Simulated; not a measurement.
TaSeS: start and end of a relaxation

Recipe of this trial structure of TaSeS: Janus sheet modelled on a layer of NbS2, with Ta on the Nb sites (top face changed S to Se).

Only a and b repeat, and vacuum parts the sheet from its images along c. Symmetry isn't written into the files.

start.cif

```cif
data_structure
_symmetry_space_group_name_H-M 'P 1'
_symmetry_Int_Tables_number 1
_cell_length_a 3.5085
_cell_length_b 3.5085
_cell_length_c 18.0000
_cell_angle_alpha 90.000
_cell_angle_beta 90.000
_cell_angle_gamma 120.000
_cell_volume 191.89
loop_
_atom_site_label
_atom_site_type_symbol
_atom_site_fract_x
_atom_site_fract_y
_atom_site_fract_z
_atom_site_occupancy
Ta1 Ta 0.66667 0.33333 0.49500 1
Se1 Se 0.00000 0.00000 0.59354 1
S1 S 0.00000 0.00000 0.40646 1
```

All numbers below come from DFT PBE, scalar-relativistic, plane waves, PAW. Cutoff 420 eV, Gaussian smearing, Γ-centred meshes. In-plane cell and atoms relax first on a coarse mesh and then on a finer one. In metals the finer mesh still leaves noise of several meV/atom or more. The steps can't lower the symmetry of their start. No spin polarisation.

end.cif

```cif
data_structure
_symmetry_space_group_name_H-M 'P 1'
_symmetry_Int_Tables_number 1
_cell_length_a 3.4065
_cell_length_b 3.4065
_cell_length_c 30.5351
_cell_angle_alpha 90.000
_cell_angle_beta 90.000
_cell_angle_gamma 120.000
_cell_volume 306.86
loop_
_atom_site_label
_atom_site_type_symbol
_atom_site_fract_x
_atom_site_fract_y
_atom_site_fract_z
_atom_site_occupancy
Ta1 Ta 0.66667 0.33333 0.29138 1
Se1 Se 0.00000 0.00000 0.34788 1
S1 S 0.00000 0.00000 0.24201 1
```

The symmetry stays p3m1 (No. 69). The area per atom shrinks by 5.7 %, from 3.6 to 3.3 Å². The shortest distance goes from 2.58 Å (Ta–S) to 2.48 Å (Ta–S). The program sets the height of the box itself, so the height of the cell differs between start and end.

```
Layer group                                : p3m1 (No. 69)
In-plane cell                              : a = 3.406 Å, b = 3.406 Å, γ = 120.0°
Area per atom                              : 3.35 Å²
Thickness between the outermost nuclei     : 3.23 Å
Formation energy                           : −0.94 eV/atom
Gap on the 18×18×1 mesh of the 3-atom cell : 0 eV (a metal)
```

The zero of energy is the elements' standard structures at the same level; no fitted shifts are applied. It lies below the elements, which doesn't yet make it stable against other compounds or structures.

The last run used Gaussian smearing of 0.10 eV. These runs have no spin–orbit coupling, which can matter for Ta. An odd number of electrons in the primitive cell allows no gap without spin; a larger cell or a magnetic state could open one. The cell is a metal run without spin; a magnetic state may lie lower. The reference forms of S and Se are held partly by dispersion forces, which this level lacks. A structure relaxed within its symmetry needn't be a true minimum. In all, the 3 runs took 5 min on 1 thread of Arm Neoverse N1, with other jobs on the host.
